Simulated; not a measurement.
**Ra2NCl (space group R-3m, from a cell of Ba2NCl)**

Computed with an electronic-structure code (plane waves, PAW, 600 eV cutoff): PBEsol, scalar-relativistic, no spin polarisation, Γ-centred 10×10×10 mesh, 0.05 eV Gaussian smearing; PAW files: the program's generated set soft_2.

```cif
data_structure
_symmetry_space_group_name_H-M 'R-3m:H'
_symmetry_Int_Tables_number 166
_cell_length_a 4.1640
_cell_length_b 4.1640
_cell_length_c 23.4933
_cell_angle_alpha 90.000
_cell_angle_beta 90.000
_cell_angle_gamma 120.000
_cell_volume 352.78
loop_
_atom_site_label
_atom_site_type_symbol
_atom_site_symmetry_multiplicity
_atom_site_Wyckoff_symbol
_atom_site_fract_x
_atom_site_fract_y
_atom_site_fract_z
_atom_site_occupancy
Ra1 Ra 6 c 0.33333 0.66667 0.89820 1
Cl1 Cl 3 a 0.00000 0.00000 0.00000 1
N1 N 3 b 0.66667 0.33333 0.83333 1
```

The cell came from substitution into a structure type; whether the compound takes it is for experiment to say.

Task: Which orbitals make up the states within about 0.6 eV of the valence edge?

Result: N 2p 91 % (shares among the projected shells); the gap is 0.76 eV. The projected shells catch only 11 % of the states at the conduction edge, which lie mostly on empty orbitals that aren't projected.

Density of states (tetrahedra, averaged over 0.3 eV; states/eV per cell of 4 atoms; energy in eV from the Fermi level):

```json
{"E (eV)": "-5.50", "DOS": "0.0"}
{"E (eV)": "-5.20", "DOS": "3.5"}
{"E (eV)": "-4.90", "DOS": "9.2"}
{"E (eV)": "-4.60", "DOS": "5.6"}
{"E (eV)": "-4.30", "DOS": "1.7"}
{"E (eV)": "-4.00", "DOS": "0.0"}
{"E (eV)": "-3.70", "DOS": "0.0"}
{"E (eV)": "-3.40", "DOS": "0.0"}
{"E (eV)": "-3.10", "DOS": "0.0"}
{"E (eV)": "-2.80", "DOS": "0.0"}
{"E (eV)": "-2.50", "DOS": "0.0"}
{"E (eV)": "-2.20", "DOS": "0.1"}
{"E (eV)": "-1.90", "DOS": "0.5"}
{"E (eV)": "-1.60", "DOS": "2.0"}
{"E (eV)": "-1.30", "DOS": "4.2"}
{"E (eV)": "-1.00", "DOS": "6.3"}
{"E (eV)": "-0.70", "DOS": "5.5"}
{"E (eV)": "-0.40", "DOS": "1.5"}
{"E (eV)": "-0.10", "DOS": "0.0"}
{"E (eV)": "0.20", "DOS": "0.0"}
{"E (eV)": "0.50", "DOS": "0.2"}
{"E (eV)": "0.80", "DOS": "0.8"}
{"E (eV)": "1.10", "DOS": "1.5"}
{"E (eV)": "1.40", "DOS": "2.2"}
{"E (eV)": "1.70", "DOS": "1.5"}
{"E (eV)": "2.00", "DOS": "1.5"}
{"E (eV)": "2.30", "DOS": "2.8"}
{"E (eV)": "2.60", "DOS": "3.2"}
{"E (eV)": "2.90", "DOS": "2.8"}
{"E (eV)": "3.20", "DOS": "5.3"}
{"E (eV)": "3.50", "DOS": "3.8"}
```

Formal charges Ra²⁺, Cl⁻, N³⁻ balance and leave closed shells on every ion, so a band insulator is expected, and the gap is 0.76 eV.

Semilocal functionals underestimate band gaps, commonly by a third or more. These numbers lack spin–orbit coupling.

The PBEsol single point behind this (4 atoms in its input) needed 78 s of wall time on 4 threads (processor not recorded). The program was a development build.
